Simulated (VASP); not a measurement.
# Nudged elastic band for 6 systems

PBE, nudged elastic band, VASP 6.6.1. k mesh: 1 × 1 × 1. Cutoff, mesh and other numerical settings are chosen for each system.

| System | SMILES | Path | Barrier (eV) | Barrier of the reverse step (eV) |
|---|---|---|---|---|
| H₂O | O | H2O through the linear form | 1.264 | 1.264 |
| C₂H₄O | CC=O | methyl rotation in CH3CHO | 0.050 | 0.050 |
| C₂H₆O | CCO | methyl rotation in CH3CH2OH | 0.125 | 0.125 |
| C₂H₆O | COC | methyl rotation in CH3OCH3 | ? | ? |
| C₂H₆SO | C[S+](C)[O-] | methyl rotation in C2H6SO | 0.105 | 0.105 |
| C₂H₃ClO | CC(=O)Cl | methyl rotation in CH3COCl | 0.040 | 0.040 |

What does the same calculation give for C₂H₆O?

## Answer

Barrier (eV): 0.105; Barrier of the reverse step (eV): 0.105.

## Input for C₂H₆O

INCAR.step1:
```
ALGO = Normal
EDIFF = 1E-6
EDIFFG = -0.02
ENCUT = 600
IBRION = 2
ISIF = 2
ISMEAR = 0
ISYM = 0
LASPH = T
LCHARG = F
LREAL = F
LWAVE = F
NELM = 100
NSW = 100
POTIM = 0.5
PREC = Normal
SIGMA = 0.01
```

INCAR.step3, as INCAR.step1 but for:
```
- EDIFFG = -0.02
- IBRION = 2
- ISIF = 2
- POTIM = 0.5
+ EDIFFG = -0.05
+ IBRION = 1
+ IMAGES = 3
+ POTIM = 0.3
+ SPRING = -5
```

KPOINTS:
```
k-points
0
Gamma
  1 1 1
```

00/POSCAR:
```
H6C2O
1.0
    8.0000000000      0.0000000000      0.0000000000
    0.0000000000     11.5000000000      0.0000000000
    0.0000000000      0.0000000000      9.0000000000
C O H
2 1 6
Direct
    0.4997880412      0.5992863801      0.5149043029
    0.4997879381      0.3952844908      0.5149031600
    0.4997842168      0.4972847995      0.6038236583
    0.4997890858      0.6741257399      0.5904582545
    0.6119075464      0.6032499493      0.4431077331
    0.3876696306      0.6032512891      0.4431067801
    0.4997887245      0.3204442081      0.5904549880
    0.3876706542      0.3913217826      0.4431045161
    0.6119063577      0.3913230594      0.4431055680
```

01/POSCAR:
```
H6C2O
1.0
    8.0000000000      0.0000000000      0.0000000000
    0.0000000000     11.5000000000      0.0000000000
    0.0000000000      0.0000000000      9.0000000000
C O H
2 1 6
Direct
    0.4992566866      0.5962141410      0.5169965818
    0.4995041736      0.3951975666      0.5147582799
    0.4995290115      0.4956483297      0.6055495998
    0.5637732070      0.6670107351      0.5750302043
    0.5635915677      0.5880151005      0.4084234570
    0.3738123166      0.6302604849      0.4888155470
    0.4995146206      0.3208933269      0.5905315466
    0.3876695911      0.3913788684      0.4433692847
    0.6114410206      0.3909531455      0.4434944601
```

02/POSCAR:
```
H6C2O
1.0
    8.0000000000      0.0000000000      0.0000000000
    0.0000000000     11.5000000000      0.0000000000
    0.0000000000      0.0000000000      9.0000000000
C O H
2 1 6
Direct
    0.4992863830      0.5987671442      0.5148351066
    0.4992863830      0.3960323616      0.5148351066
    0.4992863830      0.4973997529      0.6037306622
    0.6121866170      0.6471988308      0.5426360130
    0.5008301400      0.5773072180      0.3958448196
    0.3893571400      0.6533113936      0.5373480441
    0.4992863830      0.3219415790      0.5904076622
    0.3878133830      0.3918067094      0.4436657733
    0.6107593830      0.3918067094      0.4436657733
```

03/POSCAR:
```
H6C2O
1.0
    8.0000000000      0.0000000000      0.0000000000
    0.0000000000     11.5000000000      0.0000000000
    0.0000000000      0.0000000000      9.0000000000
C O H
2 1 6
Direct
    0.4998315495      0.5965628210      0.5166214585
    0.4990402512      0.3950972750      0.5153861264
    0.4985574077      0.4960636911      0.6052693584
    0.6277387304      0.6263981619      0.4915624581
    0.4380354378      0.5885731398      0.4069031173
    0.4375663503      0.6705767417      0.5709565592
    0.4988930690      0.3212977740      0.5919573637
    0.3873034205      0.3902058584      0.4439595131
    0.6111259790      0.3907962358      0.4443530065
```

04/POSCAR:
```
H6C2O
1.0
    8.0000000000      0.0000000000      0.0000000000
    0.0000000000     11.5000000000      0.0000000000
    0.0000000000      0.0000000000      9.0000000000
C O H
2 1 6
Direct
    0.5005847738      0.5996126815      0.5133421851
    0.4987536280      0.3950746029      0.5161621786
    0.4979287086      0.4981075844      0.6032460374
    0.6136702697      0.6025192297      0.4427017378
    0.3893844618      0.6044072781      0.4405303684
    0.5009004904      0.6746578984      0.5885355530
    0.4984637427      0.3212511504      0.5933170076
    0.3870268329      0.3897681009      0.4440500108
    0.6113792875      0.3901731725      0.4450838825
```

POSCAR.step1:
```
H6C2O
1.0
    8.0000000000      0.0000000000      0.0000000000
    0.0000000000     11.5000000000      0.0000000000
    0.0000000000      0.0000000000      9.0000000000
C O H
2 1 6
Direct
    0.4997880217      0.5986531356      0.5146228475
    0.4997880217      0.3959183530      0.5146228475
    0.4997880217      0.4972857443      0.6035184031
    0.4997880217      0.6727439182      0.5901954031
    0.6112610217      0.6028787878      0.4434535142
    0.3883150217      0.6028787878      0.4434535142
    0.4997880217      0.3218275704      0.5901954031
    0.3883150217      0.3916927008      0.4434535142
    0.6112610217      0.3916927008      0.4434535142
```

POSCAR.step2:
```
H6C2O
1.0
    8.0000000000      0.0000000000      0.0000000000
    0.0000000000     11.5000000000      0.0000000000
    0.0000000000      0.0000000000      9.0000000000
C O H
2 1 6
Direct
    0.4992863830      0.5989951613      0.5152596249
    0.4992863830      0.3962603787      0.5152596249
    0.4992863830      0.4976277700      0.6041551804
    0.6121866170      0.5961086561      0.4475172329
    0.3893571400      0.6021682539      0.4421306548
    0.5008301400      0.6781724296      0.5836338794
    0.4992863830      0.3221695961      0.5908321804
    0.3878133830      0.3920347265      0.4440902916
    0.6107593830      0.3920347265      0.4440902916
```

Commands (each step's output is kept before the next begins):
```
cat potpaw_PBE.64/C/POTCAR potpaw_PBE.64/O/POTCAR potpaw_PBE.64/H/POTCAR > POTCAR
cp INCAR.step1 INCAR
cp POSCAR.step1 POSCAR
mpirun -np 2 vasp_gam > vasp.out
cp POSCAR.step2 POSCAR
mpirun -np 2 vasp_gam > vasp.out
# 00 and 04 hold the relaxed ends; the images between are interpolated (pair-distance (IDPP), through a guessed midpoint)
cp INCAR.step3 INCAR
mpirun -np 3 vasp_gam > vasp.out
```

Time and hardware: 6 timed runs behind this (PBE path search; inputs of 3 to 10 atoms) needed 23 s to 9.9 min of wall time each (median 4.6 min), on 3 to 7 MPI ranks of various AMD EPYC and Intel Xeon processors. The hosts were shared with other jobs.
